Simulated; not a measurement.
In2AsN, ordered on the wurtzite lattice (P3m1) with 8 atoms a cell: a single-point calculation (HSE06). The cell was relaxed beforehand with r2SCAN.

```yaml
crystal:
  lattice:
    - [3.9164356631, 0.0, 0.0]
    - [-1.9582178315, 3.3917327765, 0.0]
    - [0.0, 0.0, 12.9149224466]
  atoms:
    - { symbol: "N", position: [0.6666666667, 0.3333333333, -0.020062015] }
    - { symbol: As, position: [0.6666666667, 0.3333333333, 0.5165001815] }
    - { symbol: "N", position: [0.3333333333, 0.6666666667, 0.7749078454] }
    - { symbol: As, position: [0.3333333333, 0.6666666667, 0.2254520448] }
    - { symbol: In, position: [0.6666666667, 0.3333333333, 0.8133559315] }
    - { symbol: In, position: [0.6666666667, 0.3333333333, 0.3144733892] }
    - { symbol: In, position: [0.3333333333, 0.6666666667, 0.6062679946] }
    - { symbol: In, position: [0.3333333333, 0.6666666667, 0.019104628] }
kpoints:
  mp_grid: { grid: [6, 6, 2] }
  band_path:
    path:
      - [0.0, 0.0, 0.0]
      - [0.5, 0.0, 0.0]
      - [0.3333333333, 0.3333333333, 0.0]
      - [0.0, 0.0, 0.5]
      - [0.5, 0.0, 0.5]
      - [0.3333333333, 0.3333333333, 0.5]
      - [0.0, 0.1666666667, 0.0]
    npoints: 1
hamiltonian:
  xc: hse06
scf:
  occupations: { method: fermi_dirac, width: 0.02 }
  n_extra_bands: 6
output:
  forces: true
  stress: true
  eigenvalues: true
```

Some lines of the output have been replaced by numbered gaps.
```
Functional definition: HSE06
Crystal: 8 atoms, lattice volume = 171.555 Å³
Basis set: ecut = 420 eV, 3415 PW (Γ)
Bands: 52, of which v1, the nominal top of the filled ones, is band 46 counted from 1 (45 counted from 0)
Symmetry: 6 space group operations
Space group: P3m1 (ITA 156)
k-points: 14 of 72 (time reversal used)
Exchange kernel: α = 0.2500, screened, ω = 0.2079 Å⁻¹, Wigner–Seitz truncation, v(0) = 1046.7089 eV·Å³, q-mesh 6×6×2
hybrid outer 1: dexx = +4.043e-2 eV, tail = 1.40e-4 eV
hybrid outer 2: dexx = +1.892e-6 eV, tail = 4.86e-8 eV, Δε = 2.60e-3 eV, ΔF = 5.67e-3 eV/Å
hybrid SCF converged: 2 outer / 17 inner (+17 warm-up)
Free energy (F): -32888.128047 eV
Internal energy: -32888.125862 eV  (E = F + TS)
E sigma→0 (E₀):  -32888.126955 eV
Entropy (-TS):   -0.002184 eV (-0.273 meV/atom)
[1]
--- Forces (eV/Å), atoms counted from 1 ---
[2]
--- Stress (GPa, compression-positive) ---
       -0.479318       0.000000       0.000000
        0.000000      -0.479318       0.000000
        0.000000       0.000000      -0.425369
  P = ⅓ Tr σ = -0.4613 GPa (-4.613 kbar)
--- Band table (eV; the first three rows and the last of 14) ---
[3]
```

The rows of the band table are 0: (0, 0, 0) = Γ, 1: (0, 0, -1/2) = A, 2: (0, 1/6, 0), 13: (1/3, 1/3, -1/2) = H.

Q: What stood in the gaps? They hold the Fermi energy and the band table, the forces.

A:
```
[1]
Fermi energy:    9.073385 eV
[2]
  atom   1  N       0.00000      0.00000    -0.06486
  atom   2  As      0.00000      0.00000      0.02824
  atom   3  N       0.00000      0.00000    -0.09166
  atom   4  As      0.00000      0.00000      0.02792
  atom   5  In      0.00000      0.00000      0.09136
  atom   6  In      0.00000      0.00000    -0.02228
  atom   7  In      0.00000      0.00000      0.05589
  atom   8  In      0.00000      0.00000    -0.02448
[3]
  k-point 0: bands = […, 6.7056, 7.2530, 7.5160, 8.6527, 8.6527, 9.1807, 9.1807, 9.5348, 11.6123, 12.2259, …]
  k-point 1: bands = […, 6.7026, 6.7026, 8.6580, 8.6580, 8.8262, 9.1776, 9.1776, 9.3142, 11.1209, 12.2123, …]
  k-point 2: bands = […, 6.4811, 6.8254, 6.9786, 7.3258, 8.1105, 8.7043, 9.0876, 10.4773, 12.0495, 12.7169, …]
  k-point 13: bands = […, 5.1639, 5.4574, 5.4656, 5.6493, 6.0721, 6.2791, 11.6656, 11.7427, 11.9478, 13.1909, …]
```
The trailing digits, and the zero of the energies, depend on the potentials and thresholds.

With HSE06 the bands overlap by 0.09 eV (counted from 1, band 46 peaks at Γ and band 47 bottoms out at Γ–M (0.33 of the way from Γ)): no gap. (Only one starting filling was tried, which a hybrid may keep.) The gap is the least over the mesh and the extra points. The mean stress, -0.5 GPa, is small, and the program warns that its thresholds are loose for a hybrid's stress. The largest force is 0.09 eV/Å.

Command: `dft run input.yaml --threads 4 --pin off --max-ram 6451MiB --backend cpu --events-out ev --progress --plain --runs-dir out`.

Q: What wall time did it need on 4 threads of Arm Neoverse V1, on a shared host, and how much host memory at the peak?

A: About 4.4 min, with a peak of 4 GiB.

These are computed values for a spin-unpolarised cell that may be hypothetical; none is a measurement.

No spin-orbit coupling is included; it can move band edges with weight on the heavy atoms by tenths of an eV.

Where bands overlap, v1 and c1 are numbered by the electron count and aren't everywhere filled or empty.

Gaps or overlaps of about a tenth of an eV are at the limit of these meshes: between the points read a gap can be smaller or closed.

The meshes of the hybrids are coarse, so their gaps aren't converged to the digits shown.
